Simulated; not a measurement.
The cell is an ordered 8-atom cell of ScIn3N4 on the wurtzite lattice (P3m1); cell and atoms were relaxed with r2SCAN. The symmetry is P3m1 (No. 156, trigonal); a = 3.544 Å, c = 11.228 Å in the conventional setting, 15.27 Å³ an atom. Around In lie 4 N at 2.16–2.18 Å; around Sc lie 4 N at 2.09–2.12 Å; around N lie 4 In at 2.16–2.18 Å; around N lie 3 Sc at 2.12 Å and 1 In at 2.18 Å; around N lie 1 Sc at 2.09 Å and 3 In at 2.16 Å.

```xyz
8
Lattice="3.5443 0.0000 0.0000 -1.7722 3.0695 0.0000 0.0000 0.0000 11.2284" Properties=species:S:1:pos:R:3 pbc="T T T"
In    0.0000    2.0463   -0.0694
In    0.0000    2.0463    5.6487
In    1.7722    1.0232    2.7885
Sc    1.7722    1.0232    8.3733
N     0.0000    2.0463    2.1073
N     0.0000    2.0463    7.8258
N     1.7722    1.0232    4.9646
N     1.7722    1.0232   10.4675
```

3 runs of a plane-wave code on this cell differ in the functional (and in the settings that go with it). Levels are in eV from each run's valence top; v1 is the last filled band, c1 the first empty one.

Run A, mean stress 0.0 GPa (compression positive):
```tsv
point	v4	v3	v2	v1	c1	c2
Γ	-0.34	-0.27	0.00	0.00	0.88	2.87
M	-1.35	-1.06	-0.89	-0.67	3.59	3.90
K	-1.57	-1.38	-0.98	-0.94	3.19	4.59
A	-0.34	-0.34	0.00	0.00	1.52	2.19
```

Run B, mean stress -1.3 GPa (compression positive):
```tsv
point	v4	v3	v2	v1	c1	c2
Γ	-0.37	-0.28	0.00	0.00	2.14	4.32
M	-1.50	-1.17	-1.00	-0.83	5.07	5.30
K	-1.83	-1.64	-1.15	-1.01	4.69	6.16
A	-0.37	-0.37	0.00	0.00	2.82	3.52
```

Run C, mean stress +3.3 GPa (compression positive):
```tsv
point	v4	v3	v2	v1	c1	c2
Γ	-0.33	-0.26	0.00	0.00	0.60	2.51
M	-1.32	-1.02	-0.84	-0.62	3.22	3.50
K	-1.51	-1.30	-0.92	-0.91	2.84	4.19
A	-0.33	-0.33	0.00	0.00	1.25	1.88
```

Problem. Match the runs to PBE, r2SCAN, PBE0.

Solution. A is r2SCAN, B is PBE0, C is PBE. In order of the gap: PBE 0.60, r2SCAN 0.88, PBE0 2.14 eV. The stress vanishes for r2SCAN, which relaxed the cell.

Values at 0 K without nuclear motion; spin polarisation is off, and the phase may be a hypothetical one.

Spin-orbit coupling is left out, which matters wherever the heavy atoms make up the band edges.

The program warns that its thresholds are loose for a hybrid's stress.

The meshes of the hybrids are coarse, so their gaps aren't converged to the digits shown.

Wall time of the runs with 8 atoms in the input: PBE band structure, 13 s; r2SCAN single point, 16 s; PBE relaxation, 41 s; r2SCAN relaxation, 69 s; PBE0 single point, 2 min. They ran on 4 threads of Arm Neoverse V1. Launch command: `dft run input.yaml --threads 4 --pin off --max-ram 6451MiB --backend cpu --events-out ev --progress --plain --runs-dir out`. Each time covers all that its run computed. The hosts were shared with other jobs. The program was a development build.
